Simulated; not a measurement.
input.yaml:

```yaml
crystal:
  lattice:
    - [0.0, 3.4455365549, 3.4455365549]
    - [3.4455365549, 0.0, 3.4455365549]
    - [3.4455365549, 3.4455365549, 0.0]
  atoms:
    - { symbol: Cs, position: [0.5, 0.5, 0.5] }
    - { symbol: Cl, position: [0.0, 0.0, 0.0] }
basis:
  ecutwfc: 420
  ecutrho_ratio: 4
kpoints:
  mp_grid: { grid: [8, 8, 8] }
hamiltonian:
  xc: pbesol
scf:
  occupations: { method: gaussian, width: 0.05 }
output:
  forces: true
  stress: true
  eigenvalues: true
```

Launched as:
```sh
dft run input.yaml --threads 4 --pin off --max-ram 8192MiB --backend cpu --events-out ev --progress --plain --runs-dir out
```

The start was a prototype's sites filled with these elements; the Crystallography Open Database holds the compound in this structure.

What will the run give?

Pressure 0.0 GPa, gap on the mesh 4.89 eV (PBEsol, scalar-relativistic).

About how long does the run take on 4 threads of Arm Neoverse V1 (shared host), and how much memory does it need?

About 0.75 s, with a peak of 0.36 GiB.

Output, machine lines left out:

```
Pseudopotentials: kind: paw
Pseudopotential: Cs, paw, valence charge 9, recommended cutoff 420 eV (normal), Cs.paw
Pseudopotential: Cl, paw, valence charge 7, recommended cutoff 420 eV (normal), Cl.paw
Crystal: 2 atoms, lattice volume = 81.809 Å³
Basis set: ecut = 420 eV, 1639 PW (Γ), exchange–correlation on 72×72×72 points (8 copies of the dense FFT grid, shifted against one another)
Bands: 12, of which v1, the nominal top of the filled ones, is band 8 counted from 1 (7 counted from 0)
Symmetry: 48 space group operations
Space group: Fm-3m (ITA 225), of the structure as read, at distance tolerance 4.3e-5 Å
k-points: 29 of 512
Initial density: superposition of atomic densities (neutral atoms: chi_scale 0, normalization atom), corrected by the library's trained network
Initial wavefunctions: pseudopotential atomic-orbital guess
Functional: x = pbesol(κ = 0.804, μ = 0.12346), c = pbesol(β = 0.046)
```

```
SCF iter   1: F=—  HF=-6650.549878 eV  |F-HF|=—  |Δ(HF+E_count)|=         —  Δρ=2.63e-3  dr2=9.57e-3  ethr=1.77e-3  ⟨swp⟩=7.5  Hψ=2405  notcnv=0
SCF iter   2: F=—  HF=-6650.547365 eV  |F-HF|=—  |Δ(HF+E_count)|=   2.51e-3  Δρ=9.34e-4  dr2=5.29e-4  ethr=5.98e-5  ⟨swp⟩=2.0  Hψ=863  notcnv=0
SCF iter   3: F=—  HF=-6650.547282 eV  |F-HF|=—  |Δ(HF+E_count)|=   8.28e-5  Δρ=3.86e-4  dr2=6.94e-5  ethr=3.31e-6  ⟨swp⟩=2.0  Hψ=531  notcnv=0
SCF iter   4: F=—  HF=-6650.547314 eV  |F-HF|=—  |Δ(HF+E_count)|=   3.20e-5  Δρ=4.65e-5  dr2=9.20e-7  ethr=4.34e-7  ⟨swp⟩=2.8  Hψ=580  notcnv=0
SCF iter   5: F=-6650.547315 eV  HF=-6650.547315 eV  |F-HF|=1.71e-8  |Δ(HF+E_count)|=   1.08e-6  Δρ=2.19e-6  dr2=4.84e-9  ethr=5.75e-9  ⟨swp⟩=2.3  Hψ=558  notcnv=0
SCF iter   6: F=-6650.547315 eV  HF=-6650.547315 eV  |F-HF|=1.88e-10  |Δ(HF+E_count)|=   1.89e-8  Δρ=4.34e-7  dr2=2.07e-10  ethr=3.02e-11  ⟨swp⟩=2.0  Hψ=1204  notcnv=0
```

```
SCF 1 converged in 6 iterations: F = -6650.547315 eV  dr2 = 2.07e-10
SCF converged after 6 iterations
Free energy (F): -6650.547315 eV
E sigma→0 (E₀):  -6650.547315 eV
Fermi energy:    3.879155 eV
--- Per-component energies (eV) ---
  E_band       = -74.593092
  E_kinetic    = 304.233008
  E_local      = -516.771428  (includes V_loc(G=0)·N_el)
  E_nonlocal   = 60.091458
  E_hartree    = 172.811838
  E_xc         = -279.614382
  E_vxc        = -248.725780  (∫ρ·V_xc dr)
  E_paw        = -5625.325373  (= ΣΔE_a)
  E_vpaw       = -19.044132  (= ΣTr[D̂ρ^β])
  E_aug_tail   = 0.000092  (compensation charges beyond the density's cutoff)
  E_ewald      = -766.195119
  E_core_change = 0.222592  (= ΣΔE_core)
  E_smearing   =  0.000000  (= −TS)
--- Forces (eV/Å), atoms counted from 1 ---
  atom   1  Cs     0.00000000     0.00000000     0.00000000
  atom   2  Cl     0.00000000     0.00000000     0.00000000
--- Stress (GPa, compression-positive) ---
        0.042605       0.000000       0.000000
        0.000000       0.042605       0.000000
        0.000000       0.000000       0.042605
  P = ⅓ Tr σ = 0.0426 GPa (0.426 kbar)
```

Absolute energies hang on the potentials; compare differences alone.

Semilocal functionals underestimate band gaps, commonly by a third or more. No spin–orbit coupling, a notable omission for heavy elements.
